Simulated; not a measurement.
input.yaml

```yaml
crystal:
  lattice:
    - [2.7422183679, 0.0, 0.0]
    - [0.0, 2.7422183679, 0.0]
    - [0.0, 0.0, 2.7422183679]
  atoms:
    - { symbol: Ta, position: [0.0, 0.0, 0.0] }
hamiltonian:
  xc: pbe
  pseudopotentials:
    kind: paw
    paw:
      Ta: "pseudopotentials/Ta.paw"
basis:
  ecutwfc: 420
  fft_grid_basis: typed
kpoints:
  mp_grid: { grid: [19, 19, 19], shift: [0, 0, 0] }
magnetization:
  spin_polarized: false
scf:
  occupations: { method: fermi_dirac, width: 0.1 }
```

Output

```
Engine: dft, x86_64-unknown-linux-gnu
Pseudopotentials: kind: paw
Pseudopotential: Ta, paw, valence charge 13, recommended cutoff 420 eV (normal) 
Functional definition: PBE
  parameter kappa = 0.804
  parameter beta = 0.06672455060314922
  exchange = pbe_x(kappa = kappa, mu = beta*pi^2/3)
  correlation = pbe_c(beta = beta)
Crystal: 1 atoms, lattice volume = 20.621 Å³
Basis set: ecut = 420 eV, 389 PW (Γ)
Bands: 11, of which v1, the nominal top of the filled ones, is band 7 counted from 1 (6 counted from 0)
Symmetry: 48 space group operations
Space group: Pm-3m (ITA 221), of the structure as read, at distance tolerance 2.7e-5 Å
k-points: 220 of 6859
Non-local potential: Ta, projectors of the file, l = 0: 3, l = 1: 2, l = 2: 2, l = 3: 1
PAW form: soft (Blöchl's): semilocal exchange-correlation on the pseudo side does not see the compensation charge
PAW one-centre angular grid: Ta, 590 points (default); XC on 64 Gauss nodes
Initial density: superposition of atomic densities (neutral atoms: chi_scale 0, normalization atom), corrected by the library's trained network
Initial wavefunctions: pseudopotential atomic-orbital guess
Functional: x = pbe(κ = 0.804, μ = 0.2195149727645171), c = pbe(β = 0.06672455060314922)
SCF iter   1: F=—  HF=-9931.143614 eV  |F-HF|=—  |Δ(HF+E_count)|=         —  Δρ=3.14e-3  dr2=1.34e-3  ethr=1.77e-3  ⟨swp⟩=5.0  Hψ=13787  notcnv=0
SCF iter   2: F=—  HF=-9931.143220 eV  |F-HF|=—  |Δ(HF+E_count)|=   3.94e-4  Δρ=1.86e-3  dr2=5.11e-4  ethr=1.03e-5  ⟨swp⟩=2.1  Hψ=4735  notcnv=0
SCF iter   3: F=—  HF=-9931.143233 eV  |F-HF|=—  |Δ(HF+E_count)|=   1.24e-5  Δρ=2.50e-4  dr2=7.82e-6  ethr=3.93e-6  ⟨swp⟩=2.1  Hψ=2926  notcnv=0
SCF iter   4: F=—  HF=-9931.143230 eV  |F-HF|=—  |Δ(HF+E_count)|=   2.96e-6  Δρ=3.75e-5  dr2=1.46e-7  ethr=6.01e-8  ⟨swp⟩=2.3  Hψ=3781  notcnv=0
iter 5 did not close the SCF: its close was put off for the readings that it lacked (scf_convergence_deferred on its scf_iter line)
SCF iter   5: F=-9931.143230 eV  HF=-9931.143230 eV  |F-HF|=1.32e-8  |Δ(HF+E_count)|=   3.23e-9  Δρ=1.02e-5  dr2=1.91e-8  ethr=1.12e-9  ⟨swp⟩=2.1  Hψ=3610  notcnv=0
SCF iter   6: F=-9931.143230 eV  HF=-9931.143230 eV  |F-HF|=8.55e-11  |Δ(HF+E_count)|=   6.44e-9  Δρ=1.96e-6  dr2=3.68e-10  ethr=1.47e-10  ⟨swp⟩=1.0  Hψ=7172  notcnv=0
SCF 1 converged in 6 iterations: F = -9931.143230 eV  dr2 = 3.68e-10
SCF converged after 6 iterations
Free energy (F): -9931.143230 eV
Harris-Foulkes:  -9931.143230 eV  (|F-HF|=8.55e-11)
Internal energy: -9931.103200 eV  (E = F + TS)
E sigma→0 (E₀):  -9931.123215 eV
Entropy (-TS):   -0.040030 eV (-40.030 meV/atom)
Fermi energy:    15.960393 eV
--- Per-component energies (eV) ---
  E_band       = -140.212437
  E_kinetic    = 364.509922
  E_local      = -671.900954  (includes V_loc(G=0)·N_el)
  E_nonlocal   = 15.926417
  E_hartree    = 233.349142
  E_xc         = -217.410481
  E_vxc        = -202.686421  (∫ρ·V_xc dr)
  E_paw        = -8396.619112  (= ΣΔE_a)
  E_vpaw       = -112.759962  (= ΣTr[D̂ρ^β])
  E_aug_tail   = 0.000167  (compensation charges beyond the density's cutoff)
  E_ewald      = -1258.958300
  E_smearing   = -0.040030  (= −TS)
  E_closure    = 0.000000  (closes the sum)
  Σ components = -9931.143230   (vs F -9931.143230, Δ=0.00e0)
```

Launched by

```sh
dft run input.yaml --threads 1 --pin off --max-ram 3584MiB --backend cpu --events-out ev --progress --plain --runs-dir out
```

On 1 thread of Intel(R) Xeon(R) Platinum 8259CL CPU @ 2.50GHz (Skylake/Cascade Lake) (shared host) this took about 3.5 s of wall time and 3.5 s of CPU time.
